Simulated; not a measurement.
All numbers below come from DFT PBE, scalar-relativistic, plane waves, PAW. All cells share a 420 eV cutoff and Γ-centred k meshes spaced at most about 0.3 Å⁻¹ (2π included). No spin polarisation in the final relaxations.

Temperature and zero-point effects are left out.

Two forms of Al5InN6 were relaxed alike.

A.

Space group P-4m2 (No. 115). a = 3.185 Å, b = 3.185 Å, c = 13.546 Å, α = 90.00°, β = 90.00°, γ = 90.00°
```
atom  site  symmetry       x       y       z
  Al    2e      2mm.  0.0000  0.0000  0.8417
  Al    1b      -4m2  0.5000  0.5000  0.0000
  Al    2f      2mm.  0.5000  0.5000  0.3169
  In    1d      -4m2  0.0000  0.0000  0.5000
   N    2g      2mm.  0.5000  0.0000  0.0792
   N    2g      2mm.  0.0000  0.5000  0.2376
   N    2g      2mm.  0.5000  0.0000  0.3942
```

B.

Space group P-3m1 (No. 164). a = 2.952 Å, b = 2.952 Å, c = 14.599 Å, α = 90.00°, β = 90.00°, γ = 120.00°
```csv
atom,site,symmetry,x,y,z
Al,1a,-3m.,0.0000,0.0000,0.0000
Al,2d,3m.,0.3333,0.6667,0.8396
Al,2d,3m.,0.6667,0.3333,0.6790
In,1b,-3m.,0.0000,0.0000,0.5000
N,2d,3m.,0.6667,0.3333,0.9198
N,2c,3m.,0.0000,0.0000,0.7595
N,2d,3m.,0.3333,0.6667,0.6026
```

Question: Which would you expect to be lower, and how large is the difference?

Answer: A is lower, by 214 meV/atom. A has Al and In ordered on zinc blende sites, space group P-4m2 (No. 115), 11.4 Å³/atom and a gap of 2.18 eV on its mesh; B has Al and In ordered on rock salt sites, space group P-3m1 (No. 164), 9.2 Å³/atom and a gap of 2.82 eV. Counting N atoms around Al and In (those within 1.25 times the shortest such distance or 1.15 times the sum of covalent radii), A has Al 4, In 4 and B has Al 6, In 6. The lower one is the more open, so pressure narrows the difference. In A, around Al on a site of symmetry 2mm lie 4 N at 1.92 Å; around In lie 4 N at 2.14 Å; N on its first site has 4 Al at 1.92 Å; 4 more sites not described. In B, around Al on a site of symmetry -3m lie 6 N at 2.07 Å; In has 6 N at 2.27 Å; N on its first site is surrounded by 6 Al at 2.07 Å; 4 more sites not described. Both come from invented guesses.

Kohn–Sham gaps at this level usually fall short of measured ones. Cells relaxed within their symmetry can be saddle points.

The preference for the zinc blende arrangement fits the bonding habits of both parent nitrides, which adopt tetrahedral networks at ambient pressure. Four directional bonds per atom let the cation s and p states overlap strongly with N 2p. Six-fold coordination spreads the same valence electrons over more contacts, so the Al–N distance grows from 1.92 to 2.07 Å and In–N from 2.14 to 2.27 Å. The rock salt form is nevertheless denser, because its packing more than offsets the longer bonds. The size mismatch between Al and In is present in both orderings and so is unlikely to be the main source of the 214 meV/atom.

The gap does not follow the stability: the higher-energy form has the wider one. This is no contradiction, since the gap depends on the band-edge states, probably including a conduction edge with In 5s character, whereas the total energy reflects all occupied states. The comparison doesn't establish stability against wurtzite-derived orderings or separation into AlN and InN.

Timing: of two of the runs behind this (PBE cell relaxation; inputs of 12 atoms), the shorter took 50 s of wall time and the longer 77 s, on one thread of Arm Neoverse V1. Launch command: `dft run input.yaml --threads 1 --pin off --max-ram 2560MiB --backend cpu --events-out ev --progress --plain --runs-dir out`. The hosts were shared with other jobs. The program was a development build.
